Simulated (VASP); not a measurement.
# MgSe in VASP: work function with LDA

Aim: the work function of MgSe with LDA.

Program: VASP 6.6.1. These are calculated values, not measurements. Logs are shortened: lines on timing, memory, paths and dates and some standing lists are left out, and cuts for length are marked.

## (1) The slab as given

The cell holds a slab with vacuum, 12 atoms: a = 3.807 Å, b = 3.807 Å, c = 27.460 Å, α = 90.00°, β = 90.00°, γ = 90.00°.

The cell was built by a generator and needn't be a form met in nature.

## (2) Work function, LDA

INCAR reads:

```
SYSTEM = MgSe
ALGO = Normal ; DIPOL = 0.5 0.5 0.500
EDIFF = 1E-6 ; ENCUT = 520
IDIPOL = 3 ; ISIF = 2
ISMEAR = 0 ; KPAR = 4
LASPH = .TRUE. ; LCHARG = .TRUE.
LDIPOL = .TRUE. ; LREAL = .FALSE.
LVACPOTAV = .TRUE. ; LVHAR = .TRUE.
LWAVE = .FALSE. ; NELM = 80
PREC = Accurate ; SIGMA = 0.03
```

KPOINTS reads:

```
k-points
0
G
  7 7 1
  0 0 0
```

POSCAR reads:

```
MgSe                                    
1.0
    3.8070063800      0.0000000000      0.0000000000
    0.0000000000      3.8070063800      0.0000000000
    0.0000000000      0.0000000000     27.4598000000
  Mg              Se            
     6     6
Direct
     0.0000000000000000    0.0000000000000000    0.2601848337804116
     0.5000000000000000    0.5000000000000000    0.3498057981226367
     1.0000000000000000    0.0000000000000000    0.4524989613096083
     0.5000000000000000    0.5000000000000000    0.5475010386903917
     0.0000000000000000    0.0000000000000000    0.6501942018773631
     0.5000000000000000    0.5000000000000000    0.7398151662195883
     0.5000000000000000    0.5000000000000000    0.2512830418664002
     0.0000000000000000    0.0000000000000000    0.3544389287984847
     0.5000000000000000    0.5000000000000000    0.4499926324528282
     1.0000000000000000    1.0000000000000000    0.5500073675471718
     0.5000000000000000    0.5000000000000000    0.6455610712015153
     0.0000000000000000    0.0000000000000000    0.7487169581336001
```

Potentials or basis: VASP PAW LDA potentials, release 64 (Mg, Se).

Run with:

```console
cat potpaw_LDA.64/Mg/POTCAR potpaw_LDA.64/Se/POTCAR > POTCAR
mpirun -np 4 vasp_std > vasp.out
```

OUTCAR:

```text
SYSTEM = MgSe
   EDIFF = 1E-6
   ENCUT = 520
   ISIF = 2
   ISMEAR = 0
   LASPH = .TRUE.
   LREAL = .FALSE.
   NELM = 80
   PREC = Accurate

 ion  position               nearest neighbor table
   1  0.000  0.000  0.260-   8 2.59   7 2.70   7 2.70   7 2.70   7 2.70   2 3.65   2 3.65   2 3.65
                             2 3.65
   2  0.500  0.500  0.350-   8 2.69   8 2.69   8 2.69   8 2.69   7 2.71   9 2.75   1 3.65   1 3.65
                             1 3.65   1 3.65
   3  0.000  0.000  0.452-  10 2.68   8 2.69   9 2.69   9 2.69   9 2.69   9 2.69
   4  0.500  0.500  0.548-   9 2.68  11 2.69  10 2.69  10 2.69  10 2.69  10 2.69
   5  0.000  0.000  0.650-  11 2.69  11 2.69  11 2.69  11 2.69  12 2.71  10 2.75   6 3.65   6 3.65
                             6 3.65   6 3.65
   6  0.500  0.500  0.740-  11 2.59  12 2.70  12 2.70  12 2.70  12 2.70   5 3.65   5 3.65   5 3.65
                             5 3.65
   7  0.500  0.500  0.251-   1 2.70   1 2.70   1 2.70   1 2.70   2 2.71
   8  0.000  0.000  0.354-   1 2.59   3 2.69   2 2.69   2 2.69   2 2.69   2 2.69
   9  0.500  0.500  0.450-   4 2.68   3 2.69   3 2.69   3 2.69   3 2.69   2 2.75
  10  0.000  0.000  0.550-   3 2.68   4 2.69   4 2.69   4 2.69   4 2.69   5 2.75
  11  0.500  0.500  0.646-   6 2.59   4 2.69   5 2.69   5 2.69   5 2.69   5 2.69
  12  0.000  0.000  0.749-   6 2.70   6 2.70   6 2.70   6 2.70   5 2.71

  LATTYP: Found a simple tetragonal cell.
 ALAT       =     3.8070063800
 C/A-ratio  =     7.2129640087

  Lattice vectors:

 A1 = (   3.8070063800,   0.0000000000,   0.0000000000)
 A2 = (   0.0000000000,   3.8070063800,   0.0000000000)
 A3 = (   0.0000000000,   0.0000000000,  27.4598000000)

Analysis of symmetry for initial positions (statically):
=====================================================================
 Subroutine PRICEL returns:
 Original cell was already a primitive cell.

 Routine SETGRP: Setting up the symmetry group for a
 simple tetragonal supercell.

 Subroutine GETGRP returns: Found 16 space group operations
 (whereof  8 operations were pure point group operations)
 out of a pool of 16 trial point group operations.

The static configuration has the point symmetry C_4v.
 The point group associated with its full space group is D_4h.

Analysis of symmetry for dynamics (positions and initial velocities):
=====================================================================
 Subroutine PRICEL returns:
 Original cell was already a primitive cell.

 Routine SETGRP: Setting up the symmetry group for a
 simple tetragonal supercell.

[... 126 lines left out ...]
   EFERMI_NEDOS =   21; number of points for ismear=-14 and -15
   IALGO  =     38    algorithm
   IMIX   =      4    mixing-type and parameters
     AMIX     =   0.40;   BMIX     =  1.00
     AMIX_MAG =   1.60;   BMIX_MAG =  1.00
  volume/ion in A,a.u.               =      33.17       223.81
  Fermi-wavevector in a.u.,A,eV,Ry     =   0.808848  1.528502  8.901414  0.654235
  Thomas-Fermi vector in A             =   1.917730
   LORBIT       =      0    0 simple, 1 ext, 2 COOP (PROOUT), +10 PAW based schemes
   GGA     = CA    functional components
   LHFCALC =     F    Hartree Fock is set to
   AEXX    =    0.0000 exact exchange contribution
   IVDW    =     0    specifies the selected vdW correction
   LEPSILON=     F    determine dielectric tensor
   LRPA    =     F    only Hartree local field effects (RPA)
 non-spin polarized calculation
 Gauss-broadening in eV      SIGMA  =   0.03
  energy-cutoff  :      520.00
  volume of cell :      397.98
 maximum number of plane-waves:     10747
   NGX = 15   NGY = 15   NGZ =103

 number of electron      48.0000006 magnetization

 dipolmoment           0.000000      0.000000     -0.000000 electrons x Angstroem

 Free energy of the ion-electron system (eV)
  ---------------------------------------------------
  ext. energy  EPLUGINS =         0.00000000
  ---------------------------------------------------
  free energy    TOTEN  =       -50.73330387 eV

  energy without entropy =      -50.73330387  energy(sigma->0) =      -50.73330387

 E-fermi :  -0.0780     XC(G=0):  -6.3467

 val. band max:       -0.2132499081   @ k =   0.0000   0.0000   0.0000
 cond. band min:       1.7969306375   @ k =   0.4286   0.4286   0.0000
 fundamental gap:      2.0101805456
 Fermi energy:        -0.0780475958

 k-point     1 :       0.0000    0.0000    0.0000
  band No.  band energies     occupation
      1     -13.2070      2.00000
      2     -13.0158      2.00000
      3     -12.5982      2.00000
      4     -12.2468      2.00000
      5     -11.9981      2.00000
      6     -11.7863      2.00000
[... 329 lines left out ...]
     30       3.7060      0.00000
     31       4.0492      0.00000

------------------------ aborting loop because EDIFF is reached ----------------------------------------

  FORCE on cell =-STRESS in cart. coord.  units (eV):
  Direction    XX          YY          ZZ          XY          YZ          ZX
  --------------------------------------------------------------------------------------
  -------------------------------------------------------------------------------------
  Total       -2.6114012     -2.6114012     -0.0972044      0.0000000     -0.0000000      0.0000000
  in kB      -10.5128290    -10.5128290     -0.3913199      0.0000000     -0.0000000      0.0000000
  external PRESSURE =      -7.1389927 kB  Pullay stress =       0.0000000 kB

 VOLUME and BASIS-vectors are now :
 -----------------------------------------------------------------------------
  energy-cutoff  :      520.00
  volume of cell :      397.98
      direct lattice vectors                 reciprocal lattice vectors
     3.807006380  0.000000000  0.000000000     0.262673581  0.000000000  0.000000000
     0.000000000  3.807006380  0.000000000     0.000000000  0.262673581  0.000000000
     0.000000000  0.000000000 27.459800000     0.000000000  0.000000000  0.036416871

 POSITION                                       TOTAL-FORCE (eV/Angst)
 -----------------------------------------------------------------------------------
      0.00000      0.00000      7.14462         0.000000     -0.000000      0.005623
      1.90350      1.90350      9.60560         0.000000     -0.000000     -0.002673
      0.00000      0.00000     12.42553         0.000000      0.000000      0.004461
      1.90350      1.90350     15.03427         0.000000     -0.000000     -0.004461
      0.00000      0.00000     17.85420         0.000000      0.000000      0.002673
      1.90350      1.90350     20.31518        -0.000000      0.000000     -0.005623
      1.90350      1.90350      6.90018         0.000000      0.000000      0.001639
      0.00000      0.00000      9.73282         0.000000     -0.000000     -0.000410
      1.90350      1.90350     12.35671         0.000000     -0.000000      0.004264
      0.00000      0.00000     15.10309         0.000000      0.000000     -0.004264
      1.90350      1.90350     17.72698         0.000000      0.000000      0.000410
      0.00000      0.00000     20.55962         0.000000     -0.000000     -0.001639
 -----------------------------------------------------------------------------------
    total drift:                                0.000000      0.000000      0.000000

  FREE ENERGIE OF THE ION-ELECTRON SYSTEM (eV)
  ---------------------------------------------------
  free  energy   TOTEN  =       -50.7333038747 eV

  energy  without entropy=      -50.7333038747  energy(sigma->0) =      -50.73330387

 vacuum level on the upper side and lower side of the slab         5.220         5.220
```

Run time: 62 s. Hardware: 4 MPI ranks of Intel Xeon 6975P-C (Granite Rapids), shared host; peak memory 0.39 GiB.

What came out:

```yaml
Free_energy: -50.7333 eV
Largest_force: 0.006 eV/Å
Band_gap_on_the_k_mesh: 2.01 eV, indirect (least direct gap 2.03 eV)
Ionisation_potential_of_the_upper_face: 5.43 eV
```

Forces in eV/Å, atoms in the order of the input:
```
Mg   0.000  0.000  0.006
Mg   0.000  0.000 -0.003
Mg   0.000  0.000  0.004
Mg   0.000  0.000 -0.004
Mg   0.000  0.000  0.003
Mg   0.000  0.000 -0.006
Se   0.000  0.000  0.002
Se   0.000  0.000  0.000
Se   0.000  0.000  0.004
Se   0.000  0.000 -0.004
Se   0.000  0.000  0.000
Se   0.000  0.000 -0.002
```

Levels at points of the mesh, in eV from the valence-band top:
| k point | band 20 | band 21 | band 22 | band 23 | band 24 | band 25 | band 26 | band 27 | band 28 | band 29 |
| --- | --- | --- | --- | --- | --- | --- | --- | --- | --- | --- |
| (0.00, 0.00, 0.00) | -0.34 | -0.32 | -0.32 | 0.00 | 0.00 | 2.03 | 2.29 | 2.75 | 2.85 | 3.92 |

LDA gaps usually lie below the measured ones, often by a third to a half.
